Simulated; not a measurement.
## Polymorphs of GaSb2

Level of theory: DFT PBE, scalar-relativistic, plane waves, PAW. All cells share a 420 eV cutoff and Γ-centred k meshes spaced at most about 0.3 Å⁻¹ (about 0.25 or finer for metals, 2π included). No spin polarisation.

Formation energies are uncorrected and refer to the elements' standard structures at the same level.

Temperature and zero-point effects are left out. Only the structures computed here compete, so a lower one can exist. For metals, differences of a few meV/atom aren't resolved. Weakly bound directions are ill-defined at this level, which has no dispersion term (I4/mmm, P-3m1 at 25.9 Å³/atom, P6_3/mmc at 40.8 Å³/atom), and this can change margins and order among such cells. Spin–orbit coupling, which can matter for Sb, is left out.

Invented guesses were relaxed alike, and ends that match in structure were merged. ΔE counts from the first row. Coordination counts Sb atoms around Ga (those within 1.25 times the shortest such distance or 1.15 times the sum of covalent radii; a plus sign parts nearer from farther groups; the shortest distance is added where it is long for a bond). The ends were matched against large subsets of the Crystallography Open Database and the Materials Project, so a missing match doesn't prove that a structure is unreported.

```csv
#,reached from,type and space group,atoms,Å³/atom,coordination,ΔE (meV/atom),gap on mesh (eV),in databases
1,CrTe2 type (P-3m1),P-3m1 (No. 164),3,26.3,Ga 6,0,0.00,no match
2,"a relaxed cell, shaken at random and relaxed again",C2/m (No. 12),6,28.3,Ga 4,55,0.00,no match
3,FeSi2 type (P4/mmm),P4/mmm (No. 123),3,26.7,Ga 8 from 3.3 Å,61,0.00,no match
4,"a relaxed cell, shaken at random and relaxed again",Amm2 (No. 38),3,26.9,Ga 2+4+2,62,0.00,no match
5,2H molybdenite type (P6_3/mmc),P6_3/mmc (No. 194),6,26.9,Ga 6,81,0.00,no match
6,TmSi2 type (P6/mmm),P6/mmm (No. 191),3,26.4,Ga 12 from 3.5 Å,83,0.00,no match
7,Ti2Pd type (I4/mmm),I4/mmm (No. 139),3,25.9,Ga 8,99,0.00,no match
8,ZnCu2 type (P-3m1),P-3m1 (No. 164),3,25.9,Ga 6,129,0.00,no match
9,random cell,P6/mmm (No. 191),3,26.4,Ga 2,132,0.00,no match
10,PrSe2 type (P4/nmm),P4/nmm (No. 129),6,26.8,Ga 5,148,0.00,no match
11,VS2 type (P6_3/mmc),P6_3/mmc (No. 194),6,40.8,Ga 6,162,0.00,no match
12,rutile type (P4_2/mnm),"rutile, P4_2/mnm (No. 136)",6,29.6,Ga 6,323,0.00,no match
13,anti-cuprite type (Pn-3m),"anti-cuprite, Pn-3m (No. 224)",6,35.5,Ga 4,671,0.00,no match
```

The lowest: Space group P-3m1 (No. 164), trigonal, a = 4.213 Å, c = 5.140 Å. Around Ga lie 6 Sb at 2.93 Å; Sb has 3 Ga at 2.93 Å and 3 Sb at 3.08 Å. Its energy over the elements is +0.04 eV/atom. The separate elements lie lower, so it is unstable against them. An observed structure of this formula, if there is one, may be missing.

```yaml
crystal:
  lattice:
    - [4.21329, 0.00000, 0.00000]
    - [-2.10664, 3.64881, 0.00000]
    - [0.00000, 0.00000, 5.14020]
  atoms:
    - { symbol: Ga, position: [0.00000, 0.00000, 0.50000] }
    - { symbol: Sb, position: [0.33333, 0.66667, 0.18358] }
    - { symbol: Sb, position: [0.66667, 0.33333, 0.81642] }
```

The second: Space group C2/m (No. 12), monoclinic, a = 18.182 Å, b = 3.115 Å, c = 6.005 Å, β = 91.1°. Around Ga lie 2 Ga at 2.93 Å, 3 Sb at 2.95–3.06 Å, 2 Ga at 3.11 Å, 1 Sb at 3.26 Å and 2 Sb at 3.69 Å; Sb on its first site has 5 Sb at 2.98–3.21 Å, 1 Ga at 3.26 Å and 2 Ga at 3.69 Å; Sb on its second site has 3 Ga at 2.95–3.06 Å and 4 Sb at 3.06–3.21 Å. Counting Sb atoms around Ga, the first has Ga 6 and the second has Ga 4. The second holds Sb–Sb chains (shortest 2.98 Å); in the first the shortest Sb–Sb distance is 3.08 Å, near bonding range too. Shaken at random and relaxed again, row 3 came back. Shaken at random and relaxed again, row 8 falls into row 2, 74 meV/atom lower, so it is a saddle point or a shallow minimum. Shaken at random and relaxed again, row 9 falls into row 4, 70 meV/atom lower, so it is a saddle point or a shallow minimum. Cells without such a test can be saddle points. Some candidate types were left out of the draw beforehand, so a known form may be missing.
